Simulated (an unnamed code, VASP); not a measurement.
## One calculation of H4C, two programs

```
C H
1.0
     8.21500    0.00000    0.00000
     0.00000    8.21500    0.00000
     0.00000    0.00000    8.21500
C H
8 32
Direct
  0.44916 0.05576 0.22369
  0.78824 0.62764 0.61166
  0.36693 0.92642 0.87358
  0.09352 0.65236 0.00547
  0.41749 0.43626 0.95473
  0.00347 0.20619 0.21467
  0.72150 0.11690 0.80120
  0.16891 0.73199 0.41359
  0.52679 0.16135 0.19893
  0.45324 0.02264 0.35244
  0.49001 0.95345 0.14959
  0.32411 0.08640 0.18936
  0.85604 0.72292 0.67575
  0.71585 0.55773 0.69919
  0.87387 0.54645 0.54968
  0.70740 0.68364 0.52170
  0.49351 0.96166 0.89427
  0.29603 0.96152 0.98000
  0.35992 0.79458 0.85743
  0.32024 0.98998 0.76634
  0.15209 0.76585 0.04339
  0.11942 0.55812 0.09588
  0.14325 0.61477 0.88766
  0.96186 0.66971 0.99608
  0.52674 0.38076 0.00688
  0.33608 0.47439 0.05264
  0.35425 0.34781 0.87750
  0.45083 0.54317 0.88222
  0.97470 0.19153 0.34396
  0.89976 0.16729 0.14060
  0.10937 0.13132 0.18469
  0.03124 0.33405 0.18906
  0.79919 0.09244 0.69583
  0.76930 0.22015 0.87051
  0.71893 0.00890 0.87930
  0.59780 0.14461 0.75998
  0.10926 0.72856 0.53266
  0.29591 0.76988 0.42788
  0.10540 0.81847 0.33448
  0.16476 0.61074 0.35837
```

Alike in both runs: functional LDA; k mesh 1 × 1 × 1; occupations fermi-dirac, width 0.05 eV; no spin polarisation.

The unnamed code relaxed the structure, and its values are those at the end. VASP's run is a single point on that final structure, the one shown.

```csv
,VASP,unnamed code
version,VASP 6.6.1,unnamed code
potentials or method,"VASP PAW LDA potentials, release 64 (C, H)","scalar-relativistic, plane waves, PAW"
plane-wave cutoff (eV),520,420
valence electrons in the cell,64,64
```

VASP gave:

```
gap on the k mesh at the Fermi level (eV) : 6.66
rms of the force components (eV/Å)        : 0.082
```

Q: What did the unnamed code give for the same quantities?

A: gap on the k mesh at the Fermi level (eV): 6.67; rms of the force components (eV/Å): 0.063.

LDA gaps usually lie below the measured ones, often by a third to a half.

Time and hardware:

|  | unnamed code | VASP |
| --- | --- | --- |
| wall time | 4.5 s | not given |
| run on | 1 thread | 1 core |
| processor | Intel Xeon Platinum 8488C (Sapphire Rapids) | Intel Xeon Platinum 8259CL (Skylake/Cascade Lake) |
| launch command | `dft run input.yaml --threads 1 --pin off --max-ram 3072MiB --backend cpu --events-out ev --progress --plain --runs-dir out` | `mpirun -np 1 vasp_gam > vasp.out` |

Each run was timed once on a host shared with other jobs, which can slow it. The unnamed code's time covers its whole relaxation, of 2 steps. The unnamed code was a development build.
